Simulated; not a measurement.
# Mg started on a K site and an O vacancy, 4.88 Å apart on the ideal sites in cubic perovskite KTaO3, 39 atoms, charge −1

All numbers come from an electronic-structure code (PAW, plane waves, no spin–orbit coupling) at the single k point (¼, ¼, ¼) without its symmetry partners. The atoms were relaxed with PBEsol in a fixed cell; other functionals are single points on those atoms unless said otherwise. The valence top and gap of the host come from its small cell on a dense mesh, with the band extrema sought between the mesh points, lined up by the mean potential, PBEsol gap 2.13 eV, r²SCAN gap 2.63 eV. The charge correction uses an assumed dielectric constant of 200.

Cell: a = 7.971 Å, b = 7.971 Å, c = 7.971 Å, α = 90.00°, β = 90.00°, γ = 90.00°.

Nearest atoms after relaxation, from the placed atom (for vacancies from the middle of the vacant sites): O at 2.05 Å, O at 2.05 Å, O at 2.06 Å, O at 2.06 Å, Ta at 3.01 Å, Ta at 3.01 Å, Ta at 3.02 Å, Ta at 3.03 Å.

Chemical potentials μ are those of reference phases of the elements at zero temperature by the same functional (the usual solids, diamond for C, grey Sn, and the molecules H2, N2, O2, F2, Cl2, Br2 and S8).

```
functional  E(defect) − E(host) − Σ nμ + q·E_VBM (eV)  monopole (eV)  alignment (eV)  formation energy at E_F = VBM (eV)  moment (μB)            wall time, shared host
    PBEsol                                      10.87           0.01            0.31                               11.19  0 (no spin)  86 s on NVIDIA H100 (relaxation)
    r²SCAN                                      11.97           0.01            0.31                               12.29  0 (no spin)    43 s on 2 threads of EPYC 7R13
```

How does the monopole term follow by hand for this cubic cell?

q²·α·e²/(4πε₀)/(2εL) with the Madelung constant α = 2.837 and e²/4πε₀ = 14.40 eV·Å: 1 × 2.837 × 14.40 / (2 × 200 × 7.971) = 0.01 eV.

r²SCAN one-electron levels near the gap (the ten most localised at most), from the host's valence top, not corrected for the charge's images:

| level (eV) | spin | filling | atoms sharing it | element of the atom with most weight |
| --- | --- | --- | --- | --- |
| -0.26 | both | 2.00 | 13.0 | spread |
| -0.22 | both | 2.00 | 17.2 | spread |
| -0.18 | both | 2.00 | 14.7 | spread |

The charge may sit partly in a band of the host, at the cell's one k point and not at the band edge; then the formation energy is too high and the charge correction doesn't apply as it stands.

The runs had no spin polarisation though PBEsol leaves holes or close levels at the Fermi level; a state of higher spin may be lower.

All elements are taken at their own reference at once; growth conditions shift these energies, within the limits that competing phases set.

The ideal cubic host may itself distort, and that gain is in these energies.

One k point and a cell of this size can leave errors of several tenths of an eV in such numbers.
